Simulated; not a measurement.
Method: DFT PBE, scalar-relativistic, plane waves, PAW. All cells share a 420 eV cutoff and Γ-centred k meshes spaced about 0.3 Å⁻¹ or finer (0.25 for metals, 2π included). No spin polarisation.

All energies are static (0 K, no zero-point motion).

Compare these two cells of ZnSi2N, each relaxed at this level.

A.

Space group P3m1 (No. 156). a = 2.794 Å, b = 2.794 Å, c = 7.788 Å, α = 90.00°, β = 90.00°, γ = 120.00°
| atom | site | symmetry | x | y | z |
| --- | --- | --- | --- | --- | --- |
| Zn | 1a | 3m. | 0.0000 | 0.0000 | 0.2462 |
| Si | 1a | 3m. | 0.0000 | 0.0000 | 0.9309 |
| Si | 1c | 3m. | 0.6667 | 0.3333 | 0.5669 |
| N | 1c | 3m. | 0.6667 | 0.3333 | 0.8207 |

B.

Space group Pmm2 (No. 25). a = 2.890 Å, b = 3.703 Å, c = 5.520 Å, α = 90.00°, β = 90.00°, γ = 90.00°
| atom | site | symmetry | x | y | z |
| --- | --- | --- | --- | --- | --- |
| Zn | 1a | mm2 | 0.0000 | 0.0000 | 0.0773 |
| Si | 1d | mm2 | 0.5000 | 0.5000 | 0.4582 |
| Si | 1c | mm2 | 0.5000 | 0.0000 | 0.7138 |
| N | 1b | mm2 | 0.0000 | 0.5000 | 0.2708 |

**Question.** Which is lower in energy, and by how much?

**Answer.** B is lower, by 106 meV/atom. A has space group P3m1 (No. 156), 13.2 Å³/atom and no gap on its mesh; B has space group Pmm2 (No. 25), 14.8 Å³/atom and no gap. Counting Si or Zn atoms around N (for each partner element, those within 1.25 times its shortest distance or 1.15 times the sum of covalent radii, where it is the nearest in units of that sum or under 1.3; a plus sign parts groups by distance over the sum of covalent radii), A has N 4 and B has N 2+2. B holds Si–Si chains (shortest 2.33 Å); in A the shortest Si–Si distance is 2.79 Å, near bonding range too. In A, Zn has 1 Si at 2.46 Å, 6 Zn at 2.79 Å and 3 Si at 2.97 Å; Si on its first site is surrounded by 3 N at 1.83 Å and 1 Zn at 2.46 Å; N is surrounded by 3 Si at 1.83 Å and 1 Si at 1.98 Å; 1 more site not described. In B, Zn has 2 N at 2.14 Å and 2 Si at 2.47 Å; Si on its first site has 2 N at 1.78 Å and 2 Si at 2.33 Å; around N lie 2 Si at 1.78 Å and 2 Zn at 2.14 Å; 1 more site not described. Both come from trial cells of a structure search, whose lowest cell (Pmm2, 14.9 Å³/atom) lies 10 meV/atom below the lower of the two.

No dispersion correction is applied, so the spacing and binding between layers, chains or molecules are poorly described (P3m1), and this can change margins and order among such cells. In P3m1, Pmm2 an odd number of electrons in the primitive cell allows no gap without spin; a larger cell or a magnetic state could open one. Trial moments fell under 0.15 μB along the way in P3m1 and Pmm2; another start might hold them. With atoms moved at random, B (by 10 meV/atom) fell into a lower structure. A had no clear such test and can be a saddle point. Some candidate types were left out of the draw beforehand, so a known form may be missing.

Wall time of the runs, where recorded: PBE single point (4 runs, 4 atoms), 3.4 to 12 s each on one thread; PBE cell relaxation (3 runs, 4 to 8 atoms), 36 to 93 s each on one thread; PBE phonon run, 3.9 min on 3 threads. They ran on Intel Xeon 6975P-C (Granite Rapids). Launch command of the longest: `dft run input.yaml --threads 3 --pin off --max-ram 7680MiB --backend cpu --events-out ev --progress --plain --runs-dir out`. This isn't a like-for-like benchmark. The hosts were shared, and the program was a development build.
